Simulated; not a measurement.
# LaN (zincblende): other levels of theory at one geometry, part 2 of 2

Aim: keep the cell of LaN (zincblende) fixed and change the level of theory, to see how the gap and the pressure move. The cell was built by placing the elements on the sites of a structure type; the runs don't test whether it is the stable form.

DFT at several levels, plane waves, PAW. Earlier steps stand in the parts before.

## Step 4: PBEsol

File input.yaml:

```yaml
crystal:
  lattice:
    - [0.0, 2.8064599002, 2.8064599002]
    - [2.8064599002, 0.0, 2.8064599002]
    - [2.8064599002, 2.8064599002, 0.0]
  atoms:
    - { symbol: La, position: [0.0, 0.0, 0.0] }
    - { symbol: "N", position: [0.25, 0.25, 0.25] }
basis:
  ecutwfc: 420
  ecutrho_ratio: 4
kpoints:
  mp_grid: { grid: [10, 10, 10] }
hamiltonian:
  xc: pbesol
scf:
  occupations: { method: gaussian, width: 0.05 }
output:
  forces: true
  stress: true
  eigenvalues: true
  populations: true
  hubbard: { sites: [{ species: La, l: f }] }
```

Launch:

```console
dft run input.yaml --threads 2 --pin off --max-ram 2662MiB --backend cpu --events-out ev --progress --plain --runs-dir out
```

Output (excerpt; [...] marks lines left out):

```text
Warning: RAYON_NUM_THREADS=2 ignored (pool sized by the plan → 2); use --threads N
La: projections on atomic orbitals take those of the free atom [Kr 4d10] 4f0 5s2 5p6 5d1 6s2, of charge +0.00 (hamiltonian.pseudopotentials.projection_atoms); the dataset's partial waves leave at most 1.9e-5 of an orbital's norm unspanned inside its sphere
[...]
Pseudopotentials: kind: paw
Pseudopotential: La, paw, valence charge 11, recommended cutoff 420 eV (normal), La.paw
Pseudopotential: N, paw, valence charge 5, recommended cutoff 420 eV (normal), N.paw
Functional definition: PBEsol
[...]
Crystal: 2 atoms, lattice volume = 44.209 Å³
Basis set: ecut = 420 eV, 869 PW (Γ), exchange–correlation on 54×54×54 points (8 copies of the dense FFT grid, shifted against one another)
Bands: 12, of which v1, the nominal top of the filled ones, is band 8 counted from 1 (7 counted from 0)
Symmetry: 24 space group operations
[...]
  atom   1  La     0.00000000     0.00000000     0.00000000
  atom   2  N     -0.00000000     0.00000000    -0.00000000
[...]
--- Stress (GPa, compression-positive) ---
       -3.078995       0.000000      -0.000000
       -0.000000      -3.078995       0.000000
       -0.000000       0.000000      -3.078995
  P = ⅓ Tr σ = -3.0790 GPa (-30.790 kbar)
--- Band table (eV; the first three rows and the last of 47) ---
  k-point 0: bands = ["-21.8234", "-5.1663", "-5.1663", "-5.1663", "-2.5011", "7.0766", "7.0766", "7.0766", "10.0769", "12.7852", "12.7852", "12.7852"]
[...]
--- Löwdin populations: 2 sites ---
  site symbol       q [e]
     0     La     10.4065
     1      N      5.5659
  spilling = 0.001720 (of n_electrons = 16.000000)
--- Occupation matrices: 1 shell (Löwdin-built; ε = 2.00e-2, provisional) ---
  La0 f_4F: site group Td (-43m)
  La0 f_4F -      Tr n = 0.1274  λ = 0.012 0.012 0.012 0.023 0.023 0.023 0.024  [7× z3 0.14 (T1 0.43) T1(0.43)]
  Tr n, λ and their labels are of the run-group-symmetrised matrices; stabiliser: 48 of 48 elements of G0×{1,Θ} (closed), max defect 9.5e-17 at τ = 4.2e-3
```

It took 3.2 s on 2 threads of Arm Neoverse N1, shared host; peak memory 0.33 GiB.

Read off: volume 22.104 Å³/atom, pressure -3.08 GPa, gap on the mesh 1.05 eV.

## Step 5: LDA

input.yaml: that of step 4 with these lines changed.

```diff
@@ -14,3 +14,3 @@
 hamiltonian:
-  xc: pbesol
+  xc: lda
 scf:
```

Launch:

```console
dft run input.yaml --threads 2 --pin off --max-ram 2662MiB --backend cpu --events-out ev --progress --plain --runs-dir out
```

Output:

```text
Warning: RAYON_NUM_THREADS=2 ignored (pool sized by the plan → 2); use --threads N
La: projections on atomic orbitals take those of the free atom [Kr 4d10] 4f0 5s2 5p6 5d1 6s2, of charge +0.00 (hamiltonian.pseudopotentials.projection_atoms); the dataset's partial waves leave at most 1.9e-5 of an orbital's norm unspanned inside its sphere
Engine: dft, aarch64-unknown-linux-gnu
Pseudopotentials: kind: paw
Pseudopotential: La, paw, valence charge 11, recommended cutoff 420 eV (normal), La.paw
Pseudopotential: N, paw, valence charge 5, recommended cutoff 420 eV (normal), N.paw
Functional definition: SPW92
  exchange = slater_x
  correlation = pw_c
Crystal: 2 atoms, lattice volume = 44.209 Å³
Basis set: ecut = 420 eV, 869 PW (Γ)
Bands: 12, of which v1, the nominal top of the filled ones, is band 8 counted from 1 (7 counted from 0)
Symmetry: 24 space group operations
Space group: F-43m (ITA 216), of the structure as read, at distance tolerance 3.5e-5 Å
k-points: 47 of 1000 (time reversal used)
Non-local potential: La, projectors of the file, l = 0: 3, l = 1: 2, l = 2: 2, l = 3: 3
Non-local potential: N, projectors of the file, l = 0: 2, l = 1: 2, l = 2: 1
PAW form: soft (Blöchl's): semilocal exchange-correlation on the pseudo side does not see the compensation charge
PAW frozen core: La, regenerated for the run's functional, and the local potential with it (the file was generated under x = pbe(κ = 0.804, μ = 0.2195149727645171), c = pbe(β = 0.06672455060314922))
PAW frozen core: N, regenerated for the run's functional, and the local potential with it (the file was generated under x = pbe(κ = 0.804, μ = 0.2195149727645171), c = pbe(β = 0.06672455060314922))
PAW one-centre angular grid: La, 590 points (default); XC on 64 Gauss nodes
PAW one-centre angular grid: N, 110 points (default); XC on 64 Gauss nodes
Initial density: superposition of atomic densities (neutral atoms: chi_scale 0, normalization atom), corrected by the library's trained network
Initial wavefunctions: pseudopotential atomic-orbital guess
Functional: x = slater, c = lda
SCF iter   1: F=—  HF=-6452.545349 eV  |F-HF|=—  |Δ(HF+E_count)|=         —  Δρ=7.77e-3  dr2=3.16e-2  ethr=1.77e-3  ⟨swp⟩=4.0  Hψ=2758  notcnv=0
preconditioner: auto → none  [insulator: Δε(μ)=0.892 eV  Ē_g=11.532 eV  σ=0.050 eV  W_gap=1.00  n_scr=14 (ndim 8)  ℏωp=20.9 eV  f_vac=0.000  D(μ)=0.00/eV (n_scr^D=0)  ε∞_Penn≈4.3]
SCF iter   2: F=—  HF=-6452.548854 eV  |F-HF|=—  |Δ(HF+E_count)|=   3.51e-3  Δρ=9.47e-3  dr2=4.89e-2  ethr=1.97e-4  ⟨swp⟩=2.5  Hψ=1354  notcnv=0
SCF iter   3: F=—  HF=-6452.539447 eV  |F-HF|=—  |Δ(HF+E_count)|=   9.41e-3  Δρ=2.08e-3  dr2=1.06e-3  ethr=1.97e-4  ⟨swp⟩=2.0  Hψ=934  notcnv=0
SCF iter   4: F=—  HF=-6452.539272 eV  |F-HF|=—  |Δ(HF+E_count)|=   1.76e-4  Δρ=1.65e-4  dr2=5.99e-6  ethr=6.61e-6  ⟨swp⟩=2.0  Hψ=1118  notcnv=0
SCF iter   5: F=—  HF=-6452.539273 eV  |F-HF|=—  |Δ(HF+E_count)|=   1.14e-6  Δρ=6.78e-5  dr2=5.60e-7  ethr=3.75e-8  ⟨swp⟩=2.4  Hψ=935  notcnv=0
SCF iter   6: F=-6452.539273 eV  HF=-6452.539273 eV  |F-HF|=3.26e-8  |Δ(HF+E_count)|=   4.08e-7  Δρ=9.25e-6  dr2=4.52e-8  ethr=6.25e-10  ⟨swp⟩=5.7  Hψ=2717  notcnv=0
SCF 1 converged in 6 iterations: F = -6452.539273 eV  dr2 = 4.52e-8
SCF converged after 6 iterations
Free energy (F): -6452.539273 eV
Harris-Foulkes:  -6452.539273 eV  (|F-HF|=3.26e-8)
Internal energy: -6452.539273 eV  (E = F + TS)
E sigma→0 (E₀):  -6452.539273 eV
Fermi energy:    9.343074 eV
--- Per-component energies (eV) ---
  E_band       = -36.730970
  E_kinetic    = 321.169262
  E_local      = -584.505157  (includes V_loc(G=0)·N_el)
  E_nonlocal   = 146.797447
  E_hartree    = 195.056055
  E_xc         = -197.904091
  E_vxc        = -223.499657  (∫ρ·V_xc dr)
  E_paw        = -5361.760883  (= ΣΔE_a)
  E_vpaw       = -86.806029  (= ΣTr[D̂ρ^β])
  E_aug_tail   = 0.000086  (compensation charges beyond the density's cutoff)
  E_ewald      = -971.794752
  E_core_change = 0.402760  (= ΣΔE_core)
  E_smearing   = -0.000000  (= −TS)
  E_closure    = 0.000000  (closes the sum)
  Σ components = -6452.539273   (vs F -6452.539273, Δ=0.00e0)
--- Forces (eV/Å), atoms counted from 1 ---
  atom   1  La     0.00000000     0.00000000     0.00000000
  atom   2  N     -0.00000000     0.00000000    -0.00000000
  max |Σ_I F_I| component: 4.07e-16 eV/Å
--- Stress (GPa, compression-positive) ---
       -5.066698      -0.000000      -0.000000
        0.000000      -5.066698       0.000000
       -0.000000       0.000000      -5.066698
  P = ⅓ Tr σ = -5.0667 GPa (-50.667 kbar)
--- Band table (eV; the first three rows and the last of 47) ---
  k-point 0: bands = ["-22.0318", "-5.3278", "-5.3278", "-5.3278", "-2.5213", "6.8992", "6.8992", "6.8992", "9.8417", "12.5252", "12.5252", "12.5252"]
  k-point 1: bands = ["-22.0188", "-5.5674", "-5.3447", "-5.3447", "-2.3217", "6.8570", "6.9662", "6.9662", "10.1770", "12.4951", "12.4951", "12.4978"]
  k-point 2: bands = ["-21.9847", "-6.0760", "-5.3886", "-5.3886", "-1.9363", "6.9302", "7.1324", "7.1324", "10.8364", "12.4260", "12.4260", "12.4586"]
  k-point 46: bands = ["-21.8472", "-7.0017", "-6.0071", "-5.7924", "-0.8409", "7.1614", "7.9762", "8.6256", "11.0583", "12.0824", "12.5869", "12.6874"]
--- Löwdin populations: 2 sites ---
  site symbol       q [e]
     0     La     10.4135
     1      N      5.5599
  spilling = 0.001666 (of n_electrons = 16.000000)
--- Occupation matrices: 1 shell (Löwdin-built; ε = 2.00e-2, provisional) ---
  La0 f_4F: site group Td (-43m)
  La0 f_4F -      Tr n = 0.1288  λ = 0.012 0.012 0.012 0.023 0.023 0.023 0.024  [7× z3 0.14 (T1 0.43) T1(0.43)]
  Tr n, λ and their labels are of the run-group-symmetrised matrices; stabiliser: 48 of 48 elements of G0×{1,Θ} (closed), max defect 9.9e-17 at τ = 4.2e-3
```

Run time: 3.1 s. Hardware: 2 threads of Arm Neoverse N1, shared host; peak memory 0.33 GiB.

In short: volume 22.104 Å³/atom, pressure -5.07 GPa, gap on the mesh 1.00 eV.

## Step 6: HSE06

input.yaml: that of step 5 with these lines changed.

```diff
@@ -12,5 +12,5 @@
 kpoints:
-  mp_grid: { grid: [10, 10, 10] }
+  mp_grid: { grid: [6, 6, 6] }
 hamiltonian:
-  xc: lda
+  xc: hse06
 scf:
@@ -23 +23,5 @@
   hubbard: { sites: [{ species: La, l: f }] }
+  write_density: true
+  write_potential: true
+  elf: true
+  volumetric_format: npy
```

Launch:

```console
dft run input.yaml --threads 2 --pin off --max-ram 2662MiB --backend cpu --events-out ev --progress --plain --runs-dir out
```

Output (excerpt; [...] marks lines left out):

```text
Warning: output.stress: scf.convergence.dr2_threshold = 1e-7 eV (the SCF's general default) is looser than the 2e-10 eV advised for a printed stress (1e-10 eV for each atom of the cell: 2). What an SCF threshold leaves in a stress goes as its square root, and in the free energy as the [...]
Warning: output.stress: scf.exx.energy_threshold = 1e-6 eV is looser than the 2e-8 eV advised for a stress under a hybrid functional (1e-8 eV for each atom of the cell: 2). Every SCF of the exchange loop can meet its threshold on dr2 while the loop round them stops early: no threshold on [...]
Warning: RAYON_NUM_THREADS=2 ignored (pool sized by the plan → 2); use --threads N
La: projections on atomic orbitals take those of the free atom [Kr 4d10] 4f0 5s2 5p6 5d1 6s2, of charge +0.00 (hamiltonian.pseudopotentials.projection_atoms); the dataset's partial waves leave at most 1.9e-5 of an orbital's norm unspanned inside its sphere
[...]
Pseudopotentials: kind: paw
Pseudopotential: La, paw, valence charge 11, recommended cutoff 420 eV (normal), La.paw
Pseudopotential: N, paw, valence charge 5, recommended cutoff 420 eV (normal), N.paw
Functional definition: HSE06
[...]
Free energy (F): -6640.929351 eV
Frozen-core exchange: fock
[...]
E sigma→0 (E₀):  -6640.929351 eV
Fermi energy:    9.717472 eV
[...]
--- Forces (eV/Å), atoms counted from 1 ---
  atom   1  La     0.00000000     0.00000000     0.00000000
  atom   2  N     -0.00000000     0.00000000     0.00000000
[...]
--- Stress (GPa, compression-positive) ---
       -1.032115       0.000000      -0.000000
        0.000000      -1.032115       0.000000
       -0.000000       0.000000      -1.032115
  P = ⅓ Tr σ = -1.0321 GPa (-10.321 kbar)
--- Band table (eV; the first three rows and the last of 16) ---
  k-point 0: bands = ["-24.4752", "-6.6778", "-6.6778", "-6.6778", "-4.3355", "6.4738", "6.4738", "6.4738", "10.7992", "14.6811", "14.6811", "14.7405"]
[...]
--- Löwdin populations: 2 sites ---
  site symbol       q [e]
     0     La     10.2715
     1      N      5.6908
  spilling = 0.002359 (of n_electrons = 16.000000)
--- Occupation matrices: 1 shell (Löwdin-built; ε = 2.00e-2, provisional) ---
  La0 f_4F: site group Td (-43m)
  La0 f_4F -      Tr n = 0.0967  λ = 0.009 0.009 0.009 0.016 0.016 0.016 0.020  [7× z3 0.14 (T1 0.43) T1(0.43)]
  Tr n, λ and their labels are of the run-group-symmetrised matrices; stabiliser: 48 of 48 elements of G0×{1,Θ} (closed), max defect 7.6e-17 at τ = 4.2e-3
```

Run time: 48 s. Hardware: 2 threads of Arm Neoverse N1, shared host; peak memory 1.3 GiB.

This gives: volume 22.104 Å³/atom, pressure -1.03 GPa, mesh gap 2.17 eV.

Axes a, b and c in the maps are those of this run's conventional cell (a, b, c = 5.613, 5.613, 5.613 Å).

Density in a lattice plane of the grid's cell (edges 5.61 and 5.61 Å, at 0.000 of the third edge), which holds La.

Ten even steps from ' ' (0.02 e/Å³) to '@' (1.66 e/Å³):
```
%%@@@@%%==::                          ::==%%@@@@
@@@@%%**--..                          ..--**%%@@
##**++--..                              ..--++**
::::::..                                  ..::::
                                                
                  ..::::::::::..                
                ..--++**##**++--..              
              ..--**%%@@@@@@%%**--..            
              ::==%%@@@@%%@@@@%%==::            
              ::++@@@@%%##%%@@@@++::            
              ::==%%@@@@%%@@@@%%==::            
              ..--**%%@@@@@@%%**--..            
                ..--++**##**++--..              
                  ..::::::::::..                
                                                
::::::..                                  ..::::
##**++--..                              ..--++**
@@@@%%**--..                          ..--**%%@@
%%@@@@%%==::                          ::==%%@@@@
##%%@@@@++::                          ::++@@@@%%
```
Columns run along the first of these edges and rows up along the second, over one cell in 24 and 20 even steps from the bottom left corner. Atoms in the plane (fractional): La at (0.00, 0.00), La at (0.50, 0.50).

ELF in the same plane.

Ten even steps from ' ' (0.02) to '@' (0.83):
```
..--##@@@@++..                      ..++@@@@##--
%%%%@@@@##--    ....          ....    --##@@@@%%
@@@@@@##--....::::..          ..::::....--##@@@@
##**==::....::--::..          ..::--::....::==**
....  ....::--::....  ......  ....::--::....  ..
      ..::--::....::==**##**==::....::--::..    
      ..::::....--##@@@@@@@@@@##--....::::..    
      ....    --##@@@@%%%%%%@@@@##--    ....    
            ..++@@@@##--..--##@@@@++..          
            ..**@@@@++      ++@@@@**..          
            ..++@@@@##--..--##@@@@++..          
      ....    --##@@@@%%%%%%@@@@##--    ....    
      ..::::....--##@@@@@@@@@@##--....::::..    
      ..::--::....::==**##**==::....::--::..    
....  ....::--::....  ......  ....::--::....  ..
##**==::....::--::..          ..::--::....::==**
@@@@@@##--....::::..          ..::::....--##@@@@
%%%%@@@@##--    ....          ....    --##@@@@%%
..--##@@@@++..                      ..++@@@@##--
    ++@@@@**..                      ..**@@@@++  
```
Columns run along the first of these edges and rows up along the second, over one cell in 24 and 20 even steps from the bottom left corner. Atoms in the plane (fractional): La at (0.00, 0.00), La at (0.50, 0.50).

Both are smooth fields of the valence electrons: close to the nuclei they are not physical.

The highest ELF values outside the cores: 0.83 in the shell around N, 0.7 Å from N.

ELF in the plane through atom 1 (La) and two of its nearest N neighbours, 7.2 Å on a side, that atom in the middle and its first bond to the right.

Ten even steps from ' ' (0.01) to '@' (0.90):
```
--::....    ..==****++--::              --**%%@@@@
**##%%##==..--**%%%%%%##++--..              ::----
##**##%%##--==%%@@%%%%@@%%**--..                  
==  ..**%%====%%**..--%%@@##++::                  
++..--####--==%%##++**%%%%##==..                  
@@@@@@@@**::--##%%@@%%##++::..    ..::::::::..    
**%%%%##--..::====--::::::--::    ::++******==::..
  ......        ..--**##%%@@%%==..==%%%%@@%%%%**--
              ..++%%%%**--**%%##--++%%%%##%%@@%%**
              ::##@@%%::  ::**##--++%%++  ==%%%%##
              ..++@@@@**==##%%##--++%%%%##%%%%%%++
::..            ..++%%@@@@@@@@++..==##%%%%##++--..
**==::              ::++####++..  ::----::----++++
%%##++--..                            ::**%%%%%%@@
%%%%##++::                          ::##@@%%--..++
##@@%%++::                          --%%@@##..  --
%%##++--..      ....                ..++%%@@####%%
==::..      ..--++++==--..            ..==##@@@@@@
++**##**--..::**%%%%%%##++::..            ..--====
```
Atoms in the plane (Å from the middle): La (-3.2, 2.3), N (-0.8, 2.3), La (0.0, 0.0), N (2.4, 0.0), La (3.2, -2.3).

## Step 7: The ladder

What follows sums up all 2 parts.

| level | mesh | gap on the mesh (eV) | gap less HSE06's (eV) | pressure (GPa) | time |
| --- | --- | --- | --- | --- | --- |
| PBE | 10×10×10 | 1.17 | -1.00 | 0.0 | 20 s* |
| LDA | 10×10×10 | 1.00 | -1.16 | -5.1 | 3.1 s |
| PBEsol | 10×10×10 | 1.05 | -1.11 | -3.1 | 3.2 s |
| PBE+SOC | 10×10×10 | 1.09 | -1.08 | -0.1 | 17 s* |
| r²SCAN | 10×10×10 | 1.51 | -0.66 | -0.4 | 7.7 s |
| HSE06 | 6×6×6 | 2.17 | 0 | -1.0 | 48 s |

Times are on 2 threads of Arm Neoverse N1, shared host. * Includes bands or densities of states.

The pressure runs from -5.1 GPa (LDA) to 0.0 GPa (PBE); a negative pressure means that level wants a smaller cell, a positive one a larger cell. The gap is widest with HSE06 (2.17 eV) and narrowest with LDA (1.00 eV). Spin–orbit coupling alone moves the gap by -0.08 eV. Taking HSE06 as the top rung, r²SCAN comes nearest in gap (-0.66 eV) at 15 s of CPU time against 80 s; the meshes differ, and the hybrid has no spin–orbit coupling. Total energies of different levels have different zeros and can't be compared.
